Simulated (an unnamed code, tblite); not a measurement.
GaBAs$_{2}$: GFN2-xTB, run from Python

These are simulated results from tblite 0.8.0, not measurements. The cell was built from a prototype and was relaxed with r2SCAN in plane waves (unnamed code). It may be hypothetical. All runs are without spin polarisation.

The symmetry is P-4m2 (No. 115, tetragonal); conventional cell a = 3.662 Å, c = 5.355 Å, 17.95 Å³ an atom. Around B lie 4 As at 2.16 Å; around As lie 2 B at 2.16 Å and 2 Ga at 2.39 Å; around Ga lie 4 As at 2.39 Å.

tblite solves periodic systems at the zone centre alone, so the script builds a cluster of 3×3×2 conventional cells (72 atoms), which folds in a coarse mesh of k points.

run.py reads:

```python
import json
from ase import Atoms
from ase.build import make_supercell
from ase.units import Bohr, GPa, Hartree
from tblite.interface import Calculator

atoms = Atoms(['B', 'As', 'Ga', 'As'],
              cell=[[3.6615741, 0.0, 0.0], [0.0, 3.6615741, 0.0], [0.0, 0.0, 5.35475027]],
              scaled_positions=[[0.0, 0.0, 0.0], [0.0, 0.5, 0.213971107], [0.5, 0.5, 0.5], [0.5, 0.0, 0.786028893]],
              pbc=True)
cluster = make_supercell(atoms, [[3, 0, 0], [0, 3, 0], [0, 0, 2]])
calc = Calculator('GFN2-xTB', cluster.numbers, cluster.positions / Bohr, lattice=cluster.cell[:] / Bohr, periodic=cluster.pbc)
calc.set('temperature', 0.02 / Hartree)
calc.set('max-iter', 150)
res = calc.singlepoint()
levels = res.get('orbital-energies') * Hartree
nv = round(res.get('orbital-occupations').sum() / 2)
cells = len(cluster) // len(atoms)
out = {'energy_per_cell': res.get('energy') * Hartree / cells, 'homo': levels[nv - 1], 'lumo': levels[nv],
       'stress': (-res.get('virial') * Hartree / cluster.get_volume() / GPa).tolist(), 'charges': res.get('charges')[:len(atoms)].tolist(), 'electrons': 2 * nv / cells}
json.dump(out, open('results.json', 'w'))
for key, value in out.items():
    print(key, value)
```

Command: `python run.py`.

The log:

```
------------------------------------------------------------
  cycle        total energy    energy error   density error
------------------------------------------------------------
      1     -125.2146276435  -1.2573327E+02   3.9106644E-01
      2     -127.7555506429  -2.5409230E+00   3.3763268E-01
      3     -127.7608460415  -5.2953987E-03   2.4965965E-01
      4     -119.8449634112   7.9158826E+00   4.1227079E-01
      5     -127.3733764253  -7.5284130E+00   1.7461253E-01
      6     -127.0317826964   3.4159373E-01   1.3204649E-01
      7     -128.4226603475  -1.3908777E+00   3.2421777E-02
      8     -128.4706435828  -4.7983235E-02   1.1707930E-02
      9     -128.4711866044  -5.4302159E-04   6.0754291E-03
     10     -128.4723617119  -1.1751075E-03   3.3369031E-03
     11     -128.4725292846  -1.6757271E-04   1.1695443E-03
     12     -128.4726600922  -1.3080759E-04   4.3513110E-04
     13     -128.4726248076   3.5284571E-05   6.9828185E-04
     14     -128.4726289134  -4.1057601E-06   6.6745112E-04
     15     -128.4726183166   1.0596764E-05   7.2424603E-04
     16     -128.4726646682  -4.6351533E-05   5.4790364E-05
     17     -128.4726641533   5.1490525E-07   8.0300074E-05
     18     -128.4726647854  -6.3219417E-07   1.8268054E-05
------------------------------------------------------------

energy_per_cell -194.21773750310547
homo -8.169163577263063
lumo -6.570138060833595
stress [[10.765474608379932, -3.3257776848259384e-06, -3.5085009124332818e-06], [-3.3257776847350716e-06, 10.765475902952993, -2.629380607461624e-06], [-3.5085009117480415e-06, -2.6293806074417436e-06, 13.026217395055646]]
charges [0.15549296673603985, 0.011156741194070055, -0.17793421542248133, 0.011166864581850797]
electrons 16.0
```

The cycle table is in hartree for the whole cluster, and the lines after it are in eV (the energy for one cell). The printed stress is in GPa and positive in compression, and the pressure is its mean diagonal.

GFN2-xTB gives a gap of 1.60 eV. On the same cell, plane-wave PBE (unnamed code, 8×8×6 k points and the special points) gives a gap of 0.51 eV and r2SCAN a gap of 0.78 eV; on shared hosts these took about 11 and 27 core-seconds on the 4-atom cell. Semilocal gaps usually lie below measured ones. xTB was fitted to molecules, so gaps, charges and pressures of solids can be far off, and the gap also depends on the size of the cluster.

The same script was run on cells scaled at fixed shape and fractional coordinates:

```tsv
volume (Å³/atom)	energy (meV/atom)	pressure (GPa, positive in compression)	gap (eV)
15.79	267.0	30.17	1.40
16.87	102.6	19.49	1.52
17.95	0.0	11.52	1.60
19.02	-56.9	5.68	1.63
20.10	-80.0	1.38	1.59
```

The minimum lies beyond the largest of these volumes.

xTB was fitted mostly to molecules, and a small cluster samples few k points, so gaps, pressures and kinks along a curve can be far from a solid's.

The runs are scalar-relativistic, without spin-orbit coupling.
